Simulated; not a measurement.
A generator proposed this cell of Si₂NF₂.

Space group I4/mmm (No. 139). a = 3.698 Å, b = 3.698 Å, c = 9.077 Å, α = 90.00°, β = 90.00°, γ = 90.00°
```
atom  site  symmetry       x       y       z
  Si    4e       4mm  0.5000  0.5000  0.1235
   N    2a     4/mmm  0.0000  0.0000  0.0000
   F    4d      -4m2  0.5000  0.0000  0.2500
```

All numbers below come from an electronic-structure code, DFT PBE, scalar-relativistic, plane waves, PAW. Settings: cutoff 420 eV, Γ-centred mesh 6×6×6 on the computed 5-atom cell, Gaussian smearing of 0.10 eV; collinear spin from starting moments 0.0 0.0 1.0 1.0 1.0 μB.

Energies over the elements count from the elements' standard structures at the same level (F₂, N₂ as molecules), with no fitted energy shifts.

Task: How far from equilibrium is it?

Result: The pressure is 4.1 GPa (the mean over three directions, positive in compression), the largest force is 0.02 eV/Å, and the energy is +0.29 eV/atom against the elements. The shortest distance is 2.18 Å.

Task: Is it a good guess?

Result: A rough one: relaxing gains about 0.37 eV/atom (the start's value is from the coarse mesh, so the gain is rough) in 18 ionic steps and ends at −0.08 eV/atom on the finer mesh. The symmetry stays I4/mmm (No. 139). The volume per atom shrinks by 10.5 %, from 12.4 to 11.1 Å³. The shortest distance goes from 2.18 Å (Si–F) to 2.21 Å (Si–F). The ratio c/a of the conventional cell changes by a factor of 1.37. Conventional cell: a = 3.211 Å, c = 10.780 Å. Si has 4 F at 2.21 Å, 1 Si at 2.36 Å and 4 N at 2.56 Å; N is surrounded by 8 Si at 2.56 Å (long against the sum of covalent radii); F is surrounded by 4 Si at 2.21 Å and 4 F at 2.27 Å.

The last run used a 16×16×16 mesh for its 5-atom cell and Gaussian smearing of 0.10 eV. An odd number of electrons in the primitive cell allows no gap without spin; a larger cell or a magnetic state could open one. The cell is a metal run without spin; a magnetic state may lie lower. The relaxation can't lower the symmetry of the start, and the grade says only how near the guess is to its own end. A structure relaxed within its symmetry needn't be a true minimum. Another cell of Si2NF2 relaxed alike, in P-3m1, lies 0.50 eV/atom lower, so this cell isn't the stable form at this level.

Wall time of the runs with 5 atoms in the input, where recorded: PBE single point, 16 s; PBE cell relaxation (3 runs), 33 s to 4.7 min each. They ran on one thread of Arm Neoverse N1. Launch command: `dft run input.yaml --threads 1 --pin off --max-ram 2560MiB --backend cpu --events-out ev --progress --plain --runs-dir out`. The times give a sense of scale, and aren't a controlled comparison. The hosts were shared, and the program was a development build.
